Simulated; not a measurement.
The cell is YAl₃N₄ as one 8-atom ordering (Pm) on the wurtzite lattice; cell and atoms were relaxed with r2SCAN. The symmetry is Pm (No. 6, monoclinic); conventional cell a = 5.161 Å, b = 3.260 Å, c = 5.772 Å, β = 90.9°, 12.14 Å³ an atom. Around Al lie 4 N at 1.89–2.00 Å; around Al lie 4 N at 1.85–1.99 Å; around Al lie 4 N at 1.82–1.94 Å; around Y lie 4 N at 2.13–2.31 Å; around N lie 3 Al at 1.89–1.91 Å and 1 Y at 2.22 Å; around N lie 2 Al at 1.82–1.85 Å and 2 Y at 2.13 Å; around N lie 4 Al at 1.94–1.99 Å; around N lie 3 Al at 1.97–2.00 Å and 1 Y at 2.31 Å.

The questions ask for values computed with an electronic-structure code on this geometry. No magnetic order. The prototype was imposed, so other structures may be more stable.

Given (6×8×4 mesh): The PBE gap is indirect, 2.29 eV (E to Γ), below the direct gap of 3.05 eV at Γ.

(1) Estimate the gap with PBE+SOC on 6×8×4.

(2) Estimate the gap with r2SCAN on 6×8×4.

(3) Estimate the gap with HSE06 on 4×4×4.

(4) What does PBE0 give for the gap (4×4×4 mesh)?

(5) Roughly how does the cost of the PBE+SOC run (6×8×4) compare with r2SCAN's (6×8×4)?

Answers

(1) PBE+SOC gives an indirect gap of 2.29 eV, from E to Γ; the least direct gap is 3.05 eV at Γ. The gap differs by 0.00 eV from PBE's.

(2) The r2SCAN gap is indirect, 2.77 eV (E to Γ), below the direct gap of 3.58 eV at Γ. The gap differs by +0.48 eV from PBE's.

(3) The HSE06 gap is indirect, 3.49 eV (E to Γ), below the direct gap of 4.26 eV at Γ. The gap differs by +1.20 eV from PBE's.

(4) With PBE0 the valence top lies at E and the conduction bottom at Γ, 4.21 eV higher; the smallest vertical gap, at Γ, is 4.97 eV. The gap differs by +1.92 eV from PBE's.

(5) About 3 times as much (3 core-minutes against 60 core-seconds, on 4 threads of Arm Neoverse V1, on a shared host).

Only the levels marked +SOC include spin-orbit coupling.

The meshes of the hybrids are coarse, so their gaps aren't converged to the digits shown.
